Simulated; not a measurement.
4 guesses for MnF2 and where they end

Level of theory: DFT PBE, scalar-relativistic, plane waves, PAW. Settings: cutoff 420 eV, Γ-centred meshes spaced at most about 0.3 Å⁻¹ (2π included), Gaussian smearing. Collinear spin in cells that started with moments and kept them past the coarse steps, no spin elsewhere.

Each guess was relaxed in cell and atoms at zero pressure, within the symmetry of its start. Temperature and zero-point effects are left out. Coordination counts F atoms around Mn (those within 1.25 times the shortest such distance or 1.15 times the sum of covalent radii; a plus sign parts nearer from farther groups; the shortest distance is added where it is long for a bond).

```
guess    made from  start group  V start (Å³/atom)               end group  V end (Å³/atom)  coordination at the end  gap on mesh (eV)  largest moment (μB)  E over the lowest end (meV/atom)
    1  random cell         P3m1               13.3  P-3m1 (cadmium iodide)             16.3                     Mn 6              1.87                  4.2                                14
    2  random cell       P4/mmm               13.5                  P4/mmm             13.8                   Mn 2+4              0.40                  4.0                                72
    3    TiB2 type       P6/mmm               10.4                       ?                ?                        ?                 ?                    ?                                 ?
    4    BaF2 type        Fm-3m               12.1        Fm-3m (fluorite)             12.0                     Mn 8              1.92                  4.4                                 0
```

Guess 3 as it starts:

```
Mn F
1.0
     3.22860    0.00000    0.00000
    -1.61430    2.79605    0.00000
     0.00000    0.00000    3.44503
Mn F
1 2
Cartesian
  0.0000 0.0000 0.0000
  0.0000 1.8640 1.7225
  1.6143 0.9320 1.7225
```

Question: Predict the end of this guess and its energy over the lowest end.

Answer: It ends in space group P6/mmm (No. 191), with a = 3.775 Å, c = 2.746 Å, 11.3 Å³/atom and a gap of 0.55 eV, with moments up to 4.5 μB. It lies 0.95 eV/atom over the lowest end, above guess 2 and so the highest of the set. Counting F atoms around Mn, this end has Mn 12 from 2.6 Å and the lowest (guess 4) has Mn 8.

```cif
data_structure
_symmetry_space_group_name_H-M 'P6/mmm'
_symmetry_Int_Tables_number 191
_cell_length_a 3.7746
_cell_length_b 3.7746
_cell_length_c 2.7459
_cell_angle_alpha 90.000
_cell_angle_beta 90.000
_cell_angle_gamma 120.000
_cell_volume 33.88
loop_
_atom_site_label
_atom_site_type_symbol
_atom_site_symmetry_multiplicity
_atom_site_Wyckoff_symbol
_atom_site_fract_x
_atom_site_fract_y
_atom_site_fract_z
_atom_site_occupancy
Mn1 Mn 1 a 0.00000 0.00000 0.00000 1
F1 F 2 d 0.33333 0.66667 0.50000 1
```

Formation energies are uncorrected and refer to the elements' standard structures at the same level (F₂ as a molecule).

Question: Is the lowest end bound against the elements?

Answer: Yes: its formation energy is −2.255 eV/atom. Whether it is stable depends on the other phases of the system, which aren't compared here.

No dispersion correction is applied, so the spacing and binding between layers, chains or molecules are poorly described (P-3m1), and this can change margins and order among such cells. Kohn–Sham gaps at this level usually fall short of measured ones. No Hubbard U is applied to the 3d shell of Mn. Another magnetic order may lie lower. Cells relaxed within their symmetry can be saddle points. The part of the Crystallography Open Database at hand lists MnF2 in space groups No. 111, 136; no cell shown has one of them. Some candidate types were left out of the draw beforehand, so a known form may be missing.

Cost: 4 of the runs behind this (PBE cell relaxation; inputs of 3 atoms) needed 19 to 94 s of wall time each, on one thread of AMD EPYC 7R43 (Zen 3). Launch command: `dft run input.yaml --threads 1 --pin off --max-ram 2560MiB --backend cpu --events-out ev --progress --plain --runs-dir out`. The hosts were shared, so the times are rough. The program was a development build.
